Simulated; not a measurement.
The calculation used an electronic-structure code, DFT PBE, scalar-relativistic, plane waves, PAW. Settings: cutoff 420 eV, Γ-centred meshes spaced at most about 0.3 Å⁻¹, and about 0.25 Å⁻¹ or finer for metals (2π included), Gaussian smearing. No spin polarisation in the final relaxations.

All energies are static (0 K, no zero-point motion). All come from trial cells, and lower structures may exist.

Question: These unrelaxed guesses for Ti₂WC₃ are each relaxed within their symmetry. Order them by the energy at which they end, lowest first.
1.

Space group P-62m (No. 189). a = 5.569 Å, b = 5.569 Å, c = 3.138 Å, α = 90.00°, β = 90.00°, γ = 120.00°
| atom | site | symmetry | x | y | z |
| --- | --- | --- | --- | --- | --- |
| Ti | 2c | -6.. | 0.6667 | 0.3333 | 0.0000 |
| W | 1a | -62m | 0.0000 | 0.0000 | 0.0000 |
| C | 3g | m2m | 0.0000 | 0.6667 | 0.5000 |

2.

Space group P-3m1 (No. 164). a = 3.413 Å, b = 3.413 Å, c = 8.359 Å, α = 90.00°, β = 90.00°, γ = 120.00°
```tsv
atom	site	symmetry	x	y	z
Ti	2d	3m.	0.3333	0.6667	0.6667
W	1a	-3m.	0.0000	0.0000	0.0000
C	2d	3m.	0.6667	0.3333	0.8333
C	1b	-3m.	0.0000	0.0000	0.5000
```

3.

Space group P-6m2 (No. 187). a = 3.216 Å, b = 3.216 Å, c = 9.411 Å, α = 90.00°, β = 90.00°, γ = 120.00°
| atom | site | symmetry | x | y | z |
| --- | --- | --- | --- | --- | --- |
| Ti | 2g | 3m. | 0.0000 | 0.0000 | 0.6667 |
| W | 1a | -6m2 | 0.0000 | 0.0000 | 0.0000 |
| C | 2i | 3m. | 0.6667 | 0.3333 | 0.8333 |
| C | 1f | -6m2 | 0.6667 | 0.3333 | 0.5000 |

Answer: 2 (ends in P-3m1, 0 meV/atom), 3 (ends in P-6m2, 0.43 eV/atom), 1 (ends in P-62m, 0.48 eV/atom).

Spin–orbit coupling, which can matter for W, is left out. A magnetic state wasn't ruled out in cells without spin, among them P-62m. With atoms moved at random, P-3m1 came back. Other cells relaxed within their symmetry can be saddle points. Some candidate types were left out of the draw beforehand, so a known form may be missing.

Timing: 3 of the runs behind this (PBE cell relaxation; inputs of 6 atoms) took 45 s to 2 min of wall time each, on one thread of Intel Xeon Platinum 8259CL (Skylake/Cascade Lake). Launch command: `dft run input.yaml --threads 1 --pin off --max-ram 2560MiB --backend cpu --events-out ev --progress --plain --runs-dir out`. The hosts were shared, so the times are rough. The program was a development build.
